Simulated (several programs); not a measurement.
**What each method gives for HfS2 (1T monolayer)**

HfS2 (1T monolayer), relaxed with r2SCAN in the unnamed code, was computed with several methods. The sheet's in-plane cell has a = 3.649 Å, b = 3.649 Å (γ = 120.0°), and its outermost atoms lie 2.86 Å apart along the normal. Around Hf lie 6 S at 2.55 Å; around S lie 3 Hf at 2.55 Å. The cell comes from a prototype generator: it can be a known phase or a hypothetical one. Spin polarisation is off.

```
CELL_PARAMETERS angstrom
3.64898 0.00000 0.00000
-1.82449 3.16011 0.00000
0.00000 0.00000 30.43027
ATOMIC_POSITIONS crystal
Hf 0.00000 0.00000 0.29576
S 0.33333 0.66667 0.34280
S 0.66667 0.33333 0.24872
```
Periodic in the plane only; c spans the vacuum.

Gaps and times are for a single point on this cell. Times are rough, from shared hosts (Arm Neoverse V1), and each method has its own mesh and cell size. PM6 (MOPAC), PM7 (MOPAC), GFN1-xTB (tblite), GFN2-xTB (tblite) treat a cluster of cells at its zone centre, which samples few k points: where these miss a band edge, the gap comes out too large for that reason alone. Gaps from k meshes are read at a limited set of points (mesh, symmetry points, PBE's band edges), so each method's own least gap may be somewhat smaller. xTB and the PM methods were fitted mostly to molecules, and can miss a solid's gap by electronvolts. Minimal bases can be far off for gaps. Times of the plane-wave ladder aren't listed, since it ran on unlike processors and cards. GLLB-SC's gap includes the derivative discontinuity. d marks a direct gap, i an indirect one (no mark: not told apart), a dash a value that wasn't computed or didn't pass its checks.

| method | kind | gap (eV) | atoms computed | processor time |
| --- | --- | --- | --- | --- |
| GFN1-xTB (tblite) | tight binding | 1.31 | cluster | – |
| GFN2-xTB (tblite) | tight binding | 0.80 | cluster | – |
| light PBE (260 eV and a coarse mesh) | light plane-wave | 1.32 i | 3 | 3.5 s |
| PM6 (MOPAC) | semi-empirical | 4.35 | cluster | – |
| LDA | semilocal | 1.19 i | 3 | – |
| PM7 (MOPAC) | semi-empirical | 5.70 | cluster | – |
| PBE | semilocal | 1.34 i | 3 | – |
| PBE+SOC | semilocal | 1.28 i | 3 | – |
| PBE/single zeta (GPAW) | small basis | 1.53 i | 3 | – |
| r2SCAN | semilocal | 1.69 i | 3 | – |
| PBE0 | hybrid | 2.87 i | 3 | – |
| HSE06 | hybrid | 2.19 i | 3 | – |
| Hartree-Fock | exact exchange | 8.33 i | 3 | – |
| HSE06+SOC | hybrid | 2.11 i | 3 | – |
| r2SCAN0 | hybrid | 3.12 i | 3 | – |
| GLLB-SC (GPAW) | model potential | 2.55 | 3 | – |

Against HSE06 (2.19 eV) and with closed or daggered gaps left aside, the nearest gap at the points sampled is that of HSE06+SOC (-0.08 eV) and the farthest that of Hartree-Fock (+6.14 eV). HSE06 is only a yardstick of convenience, and nearness to it can be luck.

Only the rows marked +SOC include spin-orbit coupling.
